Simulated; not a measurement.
## Relaxing V₃As

Level of theory: DFT PBE, scalar-relativistic, plane waves, PAW. Cutoff 420 eV, Γ-centred k mesh, Gaussian smearing, no spin polarisation in the final step.

The start puts V₃As on the Ni3Sn (D0_19) structure type (P6_3/mmc, No. 194), with As in place of Sn, V in place of Ni, at a guessed volume.

```xyz
8
Lattice="5.3324 0.0000 0.0000 -2.6662 4.6180 0.0000 0.0000 0.0000 4.2801" Properties=species:S:1:pos:R:3 pbc="T T T"
V     2.6662    3.0756    1.0700
V    -1.3304    3.8468    3.2101
V     1.3358    0.7712    1.0700
V     0.0000    1.5424    3.2101
V     3.9966    0.7712    1.0700
V     1.3304    3.8468    3.2101
As    0.0000    3.0787    1.0700
As    2.6662    1.5393    3.2101
```

Cell and atoms relax at zero pressure; the relaxation can't lower the symmetry of the start. After a coarse first stage the cell is made exact in the group found at 0.06 Å.

Energies over the elements count from the elements' standard structures at the same level, with no empirical corrections.

Which crystal results?

It keeps P6_3/mmc (No. 194). The result has the Ni3Sn (D0_19) structure. Conventional cell: a = 5.300 Å, c = 4.464 Å. V is coordinated by 8 V at 2.53–2.77 Å and 4 As at 2.65–2.74 Å; around As lie 12 V at 2.65–2.74 Å.

```xyz
8
Lattice="5.3002 0.0000 0.0000 -2.6501 4.5901 0.0000 0.0000 0.0000 4.4642" Properties=species:S:1:pos:R:3 pbc="T T T"
V     2.6501    3.1270    1.1161
V    -1.3830    3.8585    3.3482
V     1.2671    0.7316    1.1161
V     0.0000    1.4631    3.3482
V     4.0331    0.7316    1.1161
V     1.3830    3.8585    3.3482
As    0.0000    3.0601    1.1161
As    2.6501    1.5300    3.3482
```

What are its volume, energy, density and gap?

The volume per atom is 13.58 Å³ and the density is 6.96 g/cm³. The energy over the elements is -0.26 eV/atom and the gap on the 12×12×8 mesh is 0 eV (a metal).

The final run used a 12×12×8 mesh on its 8-atom cell and 0.10 eV smearing. The k mesh leaves about 4 meV/atom of noise in metals. A structure relaxed within its symmetry needn't be a true minimum.

Cost: 3 runs of about 1.2 core-minutes in all, on AMD EPYC 9B45 (Zen 5) (shared hosts).